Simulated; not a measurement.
Computed with DFT PBE, scalar-relativistic, plane waves, PAW. All cells share a 420 eV cutoff and Γ-centred k meshes spaced at most about 0.3 Å⁻¹ (about 0.25 or finer for metals, 2π included). No spin polarisation.

These are static total energies at zero pressure.

Two relaxed structures of GaOs4:

A.

```xyz
5
Lattice="4.3298 0.0000 0.0000 -2.1649 3.7497 0.0000 0.0000 0.0000 5.3763" Properties=species:S:1:pos:R:3 pbc="T T T"
Ga    0.0000    0.0000    2.6882
Os    0.0000    2.4998    4.2047
Os    2.1649    1.2499    4.2047
Os    2.1649    1.2499    1.1717
Os    0.0000    2.4998    1.1717
```

B.

```xyz
5
Lattice="-3.3124 3.3124 2.1457 3.3124 -3.3124 2.1457 3.3124 3.3124 -2.1457" Properties=species:S:1:pos:R:3 pbc="T T T"
Ga    0.0000    0.0000    0.0000
Os    2.0800    2.0800    0.0000
Os    1.2325    1.2325    2.1457
Os    1.2325   -1.2325    2.1457
Os   -1.2325    1.2325    2.1457
```

Problem. Which would you expect to be lower, and how large is the difference?

Solution. A is lower, by 42 meV/atom. A has space group P6/mmm (No. 191), 17.5 Å³/atom and no gap on its mesh; B has space group I4/mmm (No. 139), 18.8 Å³/atom and no gap. The denser one is the lower, and pressure would at first widen the difference. Even the lower one lies +0.73 eV/atom against the reference forms of the elements (uncorrected), so neither is stable at this level. In A, Ga is surrounded by 12 Os at 2.92 Å; Os has 1 Os at 2.34 Å, 3 Os at 2.50 Å, 3 Ga at 2.92 Å and 1 Os at 3.03 Å. In B, around Ga lie 8 Os at 2.76 Å and 4 Os at 2.94 Å; Os has 4 Os at 2.46 Å, 2 Ga at 2.76 Å and 1 Ga at 2.94 Å. Both come from invented guesses. The lowest form computed isn't among them: it has space group Cmmm (No. 65), 14.6 Å³/atom and lies 0.58 eV/atom below the best shown.

Spin–orbit coupling, which can matter for Os, is left out. Cells relaxed within their symmetry can be saddle points. Some types were kept out of the candidates beforehand, so the set may lack a known form.
